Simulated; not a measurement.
All numbers below come from DFT PBE, scalar-relativistic, plane waves, PAW. Several structures of In7S from a search were relaxed, and the powder pattern of one of them was computed from 10° to 70° in 2θ (λ = 1.5406 Å).

Cu Kα1 powder pattern (kinematic, no thermal factors).
```tsv
2θ (°)	relative intensity
16.67	5
23.66	1
29.09	3
33.71	100
37.84	1
45.12	2
48.42	18
60.30	36
```

Question: Which structure gives it?
A.

Space group P4/mmm (No. 123). a = 7.166 Å, b = 7.166 Å, c = 4.515 Å, α = 90.00°, β = 90.00°, γ = 90.00°
```json
{"atom": "In", "site": "2e", "symmetry": "mmm.", "x": "0.0000", "y": "0.5000", "z": "0.5000"}
{"atom": "In", "site": "4j", "symmetry": "m.2m", "x": "0.7356", "y": "0.7356", "z": "0.0000"}
{"atom": "In", "site": "1d", "symmetry": "4/mmm", "x": "0.5000", "y": "0.5000", "z": "0.5000"}
{"atom": "S", "site": "1a", "symmetry": "4/mmm", "x": "0.0000", "y": "0.0000", "z": "0.0000"}
```

B.

Space group Fm-3m (No. 225). a = 9.513 Å, b = 9.513 Å, c = 9.513 Å, α = 90.00°, β = 90.00°, γ = 90.00°
```
atom  site  symmetry       x       y       z
  In    4b      m-3m  0.5000  0.0000  0.0000
  In   24d      m.mm  0.2500  0.2500  0.0000
   S    4a      m-3m  0.0000  0.0000  0.0000
```

C.

Space group P-6m2 (No. 187). a = 6.620 Å, b = 6.620 Å, c = 5.593 Å, α = 90.00°, β = 90.00°, γ = 120.00°
| atom | site | symmetry | x | y | z |
| --- | --- | --- | --- | --- | --- |
| In | 3j | mm2 | 0.5000 | 0.0000 | 0.0000 |
| In | 3k | mm2 | 0.1622 | 0.8378 | 0.5000 |
| In | 1f | -6m2 | 0.6667 | 0.3333 | 0.5000 |
| S | 1a | -6m2 | 0.0000 | 0.0000 | 0.0000 |

D.

Space group Im-3m (No. 229). a = 7.513 Å, b = 7.513 Å, c = 7.513 Å, α = 90.00°, β = 90.00°, γ = 90.00°
```
atom  site  symmetry       x       y       z
  In    6b    4/mm.m  0.5000  0.0000  0.0000
  In    8c      .-3m  0.2500  0.7500  0.2500
   S    2a      m-3m  0.0000  0.0000  0.0000
```

Answer: D. Its strongest line, at 2θ = 33.71°, has d = λ/(2 sin θ) = 2.656 Å and is the (2 2 0) reflection of the conventional Im-3m cell with a = 7.513 Å. The others have their strongest lines at 31.9° (P4/mmm); 32.6° (Fm-3m); 35.2° (P-6m2). In energy it lies 12 meV/atom above the lowest of those shown.

These are computed cells and needn't be stable.

Run times: 4 of the runs behind this (PBE cell relaxation; inputs of 8 atoms) took 17 to 86 s of wall time each, on one thread of Intel Xeon 6975P-C (Granite Rapids). Launch command: `dft run input.yaml --threads 1 --pin off --max-ram 2560MiB --backend cpu --events-out ev --progress --plain --runs-dir out`. The hosts were shared with other jobs. The program was a development build.
